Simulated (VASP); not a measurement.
# La, density of states: which settings are enough?

La, Im-3m (no. 229), 1 atom in the cell. RevPBE; PAW potentials La (PBE set). VASP 6.6.1.

Wanted: density of states by 0.5 eV bins within 20 %; centre of the states within 12 eV below the valence top within 0.1 eV; states at the Fermi level within 20 %.

What the run is for: density of states.

Caution: the series after EDIFF ran at its loose choice, so their scatter is partly unfinished convergence.

Centre of the states within 12 eV below the valence top: counted from the Fermi level.

POSCAR:
```
La
1.0
   -2.1238310710      2.1238310710      2.1238310710
    2.1238310710     -2.1238310710      2.1238310710
    2.1238310710      2.1238310710     -2.1238310710
La
1
Direct
    0.0000000000      0.0000000000      0.0000000000
```

The series start from Plane-wave cutoff (eV): 250; k-point mesh: 12 × 12 × 12; Energy points (NEDOS): 2001; Occupations for the DOS: ISMEAR=-5; Electronic threshold (eV): 1e-6; Precision mode (PREC): Accurate. Each series keeps the choices made before it, and each single choice may use up half of a tolerance. Times cover all steps of a run.

## Plane-wave cutoff (eV)

| Plane-wave cutoff (eV) | Density of states by 0.5 eV bins, largest deviation against the largest value | Centre of the states within 12 eV below the valence top (eV) | States at the Fermi level (states/eV/atom) |
|---|---|---|---|
| 180 | 6.3 % | -0.90 | 4.431 |
| 220 | 0.99 % | -0.89 | 4.433 |
| 250 | 0.54 % | -0.89 | 4.423 |
| 290 | 2.3 % | -0.89 | 4.423 |
| 350 | 2.2 % | -0.89 | 4.424 |
| 440 (reference) | 0 % | -0.89 | 4.427 |

Chosen: 180, the loosest value from which every tighter one stays within half of the tolerance.

## k-point mesh

| k-point mesh | Density of states by 0.5 eV bins, largest deviation against the largest value | Centre of the states within 12 eV below the valence top (eV) | States at the Fermi level (states/eV/atom) |
|---|---|---|---|
| 5 × 5 × 5 | 6 % | -0.85 | 10.45 |
| 6 × 6 × 6 | 3.3 % | -0.88 | 4.63 |
| 8 × 8 × 8 | 3.8 % | -0.91 | 4.794 |
| 10 × 10 × 10 | 3.3 % | -0.91 | 5.571 |
| 12 × 12 × 12 | 2.9 % | -0.90 | 4.431 |
| 14 × 14 × 14 | 2.6 % | -0.91 | 4.666 |
| 18 × 18 × 18 | 0.72 % | -0.91 | 4.451 |
| 21 × 21 × 21 | 0.51 % | -0.90 | 4.538 |
| 27 × 27 × 27 (reference) | 0 % | -0.91 | 4.41 |

Chosen: 12 × 12 × 12.

## Energy points (NEDOS)

| Energy points (NEDOS) | Density of states by 0.5 eV bins, largest deviation against the largest value | Centre of the states within 12 eV below the valence top (eV) | States at the Fermi level (states/eV/atom) |
|---|---|---|---|
| 301 | 37 % | -1.01 | 4.689 |
| 501 | 6 % | -0.96 | 4.895 |
| 1001 | 1.1 % | -0.92 | 4.645 |
| 2001 | 0.8 % | -0.90 | 4.431 |
| 4001 (reference) | 0 % | -0.90 | 4.47 |

Chosen: 1001.

## Occupations for the DOS

| Occupations for the DOS | Density of states by 0.5 eV bins, largest deviation against the largest value | Centre of the states within 12 eV below the valence top (eV) | States at the Fermi level (states/eV/atom) | Time (s) |
|---|---|---|---|---|
| ISMEAR=-5 | 0 % | -0.92 | 4.645 | 7.0 |
| ISMEAR=-4 | 0 % | -0.92 | 4.645 | 7.3 |
| ISMEAR=0 SIGMA=0.05 | 2.1 % | -0.92 | 3.851 | 6.4 |
| ISMEAR=0 SIGMA=0.1 | 2.6 % | -0.93 | 3.476 | 6.2 |
| ISMEAR=-15 SIGMA=0.025 | 0.22 % | -0.92 | 4.645 | 7.4 |
| ISMEAR=1 SIGMA=0.1 | 1.6 % | -0.92 | 3.84 | 6.3 |

Chosen: ISMEAR=-5; no other choice that stays within half of the tolerance saves 30 % of the time.

## Electronic threshold (eV)

| Electronic threshold (eV) | Density of states by 0.5 eV bins, largest deviation against the largest value | Centre of the states within 12 eV below the valence top (eV) | States at the Fermi level (states/eV/atom) | Time (s) |
|---|---|---|---|---|
| 0.001 | 1.5 % | -0.92 | 4.662 | 5.2 |
| 0.0001 | 0.06 % | -0.92 | 4.619 | 5.7 |
| 1e-5 | 0.97 % | -0.92 | 4.644 | 6.2 |
| 1e-6 (reference) | 0 % | -0.92 | 4.645 | 7.0 |

Chosen: 0.001.

## Precision mode (PREC)

| Precision mode (PREC) | Density of states by 0.5 eV bins, largest deviation against the largest value | Centre of the states within 12 eV below the valence top (eV) | States at the Fermi level (states/eV/atom) | Time (s) |
|---|---|---|---|---|
| Normal | 0.43 % | -0.93 | 4.669 | 4.6 |
| Accurate (reference) | 0 % | -0.92 | 4.662 | 5.2 |

Chosen: Normal.

## All choices together

| Input | Density of states by 0.5 eV bins, largest deviation against the largest value | Centre of the states within 12 eV below the valence top (eV) | States at the Fermi level (states/eV/atom) |
|---|---|---|---|
| the program's defaults in the DOS step but for cutoff and precision (naive) | 95 % | -1.07 | 5.258 |
| chosen settings | 4.4 % | -0.93 | 4.669 |
| reference settings throughout | 0 % | -0.89 | 4.439 |

The tolerance is met.

## The input

INCAR.step1:
```
GGA = RE
ISMEAR = 1
SIGMA = 0.1
LWAVE = False
LCHARG = True
NBANDS = 20
PREC = Normal
LASPH = True
LREAL = False
ALGO = Normal
EDIFF = 0.001
NELM = 200
GGA_COMPAT = False
ENCUT = 180
LMAXMIX = 6
```

INCAR.step2, as INCAR.step1 but for:
```
- ISMEAR = 1
- SIGMA = 0.1
- LCHARG = True
+ ISMEAR = -5
+ LCHARG = False
+ NEDOS = 1001
+ LORBIT = 11
+ EMIN = -9.3341
+ EMAX = 15.6659
+ ICHARG = 11
```

KPOINTS.step1:
```
k-points
0
Gamma
  10 10 10
```

KPOINTS.step2:
```
Automatic mesh
0
Gamma
  12 12 12
  0 0 0
```

Commands (each step's output is kept before the next begins):
```
cat potpaw_PBE.64/La/POTCAR > POTCAR
cp INCAR.step1 INCAR
cp KPOINTS.step1 KPOINTS
mpirun -np 1 vasp_std > vasp.out
cp INCAR.step2 INCAR
cp KPOINTS.step2 KPOINTS
mpirun -np 1 vasp_std > vasp.out
```

The chosen input took VASP 6.6.1 4.6 s on 1 core (Intel Xeon 6975P-C (Granite Rapids)), a shared host.

## An input that fails: broadening that wipes out the structure

It runs to its end, but against the unchanged starting input it is off by 25 % in the density of states by 0.5 eV bins, 0.04 eV in the centre of the states within 12 eV below the valence top, 51 % in the states at the Fermi level.

Changes against the starting input:
```
(step 2)
- ISMEAR = -5
- NELM = 200
+ ISMEAR = 0
+ NELM = 82
+ SIGMA = 0.5
```
